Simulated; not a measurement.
Level of theory: DFT PBE, scalar-relativistic, plane waves, PAW. All cells share a 420 eV cutoff and Γ-centred k meshes spaced at most about 0.3 Å⁻¹ (about 0.25 or finer for metals, 2π included). No spin polarisation.

Energies over the elements count from the elements' standard structures at the same level, with no fitted energy shifts.

Temperature and zero-point effects are left out. The comparison covers the computed candidates alone. Spin–orbit coupling, which can matter for Te and Tl, is left out. Kohn–Sham gaps at this level usually fall short of measured ones. The missing spin–orbit coupling can work the other way here. The reference forms of S and Te are held partly by dispersion forces, which this level lacks.

A search for Tl₂Te₂S gave 5 distinct relaxed structures. Coordination counts Te or Tl atoms around S (for each partner element, those within 1.25 times its shortest distance or 1.15 times the sum of covalent radii, where it is the nearest in units of that sum or under 1.3; the shortest distance is added where it is long for a bond). Cells relaxed within their symmetry can be saddle points.

Problem. Which structure of Tl₂Te₂S came out lowest?

Solution. The one with space group P1 (No. 1), reached from: a relaxed cell, shaken at random and relaxed again. It has a = 4.823 Å, b = 5.978 Å, c = 7.646 Å, α = 75.4°, β = 75.3°, γ = 73.0°, 40.0 Å³/atom, a gap of 0.22 eV on the mesh. Tl on its first site is surrounded by 1 S at 2.95 Å, 1 Te at 3.21 Å and 3 Te at 3.43–3.56 Å; Tl on its second site has 1 S at 3.18 Å, 2 S at 3.45–3.52 Å and 3 Te at 3.54–3.66 Å; around Te on its first site lie 1 Te at 2.85 Å, 1 Tl at 3.21 Å, 1 Te at 3.32 Å and 3 Tl at 3.54–3.66 Å; S is surrounded by 1 Te at 2.42 Å, 1 Tl at 2.95 Å, 1 Tl at 3.18 Å and 2 Tl at 3.45–3.52 Å; 1 more site not described. Its energy over the elements is −0.115 eV/atom. Whether it is stable depends on the other phases of the system, which aren't compared here. An observed structure of this formula, if there is one, may be missing.

```
Tl Te S
1.0
     4.82341    0.00000    0.00000
     1.74564    5.71778    0.00000
     1.93802    1.42152    7.25846
Tl Te S
2 2 1
Direct
  0.72901 0.13701 0.95414
  0.92839 0.39927 0.39576
  0.23743 0.49713 0.73492
  0.39527 0.93665 0.67999
  0.63437 0.00571 0.35919
```

Problem. How much higher is the R-3m structure with 29.9 Å³/atom and coordination S 6 (reached from: Y2GeI2 type (R-3m))?

Solution. 100 meV/atom. It has no gap on its mesh.

Problem. How much higher is the P-3m1 structure with 40.2 Å³/atom and coordination S 6 from 3.1 Å (reached from: Ho2SeO2 type (P-3m1))?

Solution. 62 meV/atom. It has no gap on its mesh. It holds Te–Te nets (shortest 2.90 Å).

Some structure types and database cells were kept out of the candidates from the start, so a known form may be missing.
